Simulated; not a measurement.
# CrB4: from a trial structure to a relaxed crystal

These are results of DFT PBE, scalar-relativistic, plane waves, PAW, not measurements. Cutoff 420 eV, Γ-centred k mesh, Gaussian smearing, no spin polarisation in the final step.

The start puts CrB4 on the sites of a reported SnF4 cell (I4/mmm, No. 139), with Cr in place of Sn, B in place of F, at a guessed volume.

```xyz
5
Lattice="-1.6672 1.6672 3.2645 1.6672 -1.6672 3.2645 1.6672 1.6672 -3.2645" Properties=species:S:1:pos:R:3 pbc="T T T"
Cr    0.0000    0.0000    0.0000
B     0.0000    0.0000    1.5474
B     0.0000    0.0000    4.9816
B     0.0000    1.6672    0.0000
B     1.6672    0.0000    0.0000
```

Cell and atoms relax at zero pressure; the relaxation can't lower the symmetry of the start. After a coarse first stage the cell is made exact in the group found at 0.06 Å.

Energies over the elements count from the elements' standard structures at the same level, with no empirical corrections.

(1) Describe the relaxed structure.

(2) What are its volume, energy, density and gap?

Results:

(1) It keeps I4/mmm (No. 139), but not the shape of the type it started on. Conventional cell: a = 3.965 Å, c = 5.934 Å. Cr is coordinated by 4 B at 1.98 Å and 2 B at 2.13 Å; around B on Wyckoff site e (2 atoms of the primitive cell) lie 1 B at 1.67 Å, 1 Cr at 2.13 Å and 4 B at 2.15 Å; around B on Wyckoff site c (2 atoms of the primitive cell) lie 2 Cr at 1.98 Å and 4 B at 2.15 Å.

```cif
data_structure
_symmetry_space_group_name_H-M 'I4/mmm'
_symmetry_Int_Tables_number 139
_cell_length_a 3.9654
_cell_length_b 3.9654
_cell_length_c 5.9344
_cell_angle_alpha 90.000
_cell_angle_beta 90.000
_cell_angle_gamma 90.000
_cell_volume 93.32
loop_
_atom_site_label
_atom_site_type_symbol
_atom_site_symmetry_multiplicity
_atom_site_Wyckoff_symbol
_atom_site_fract_x
_atom_site_fract_y
_atom_site_fract_z
_atom_site_occupancy
Cr1 Cr 2 a 0.00000 0.00000 0.00000 1
B1 B 4 e 0.00000 0.00000 0.35905 1
B2 B 4 c 0.00000 0.50000 0.00000 1
```

(2) The volume per atom is 9.33 Å³, the density is 3.39 g/cm³ and the energy over the elements is 1.54 eV/atom. The gap on the 14×14×14 mesh is 0 eV (a metal).

The final run used a 14×14×14 mesh on its 5-atom cell and 0.10 eV smearing. The k mesh leaves about 4 meV/atom of noise in metals. A structure relaxed within its symmetry needn't be a true minimum. The steps took roughly 100 core-seconds in all.

Cost: 3 runs of about 1.7 core-minutes in all, on Arm Neoverse V1 (shared hosts).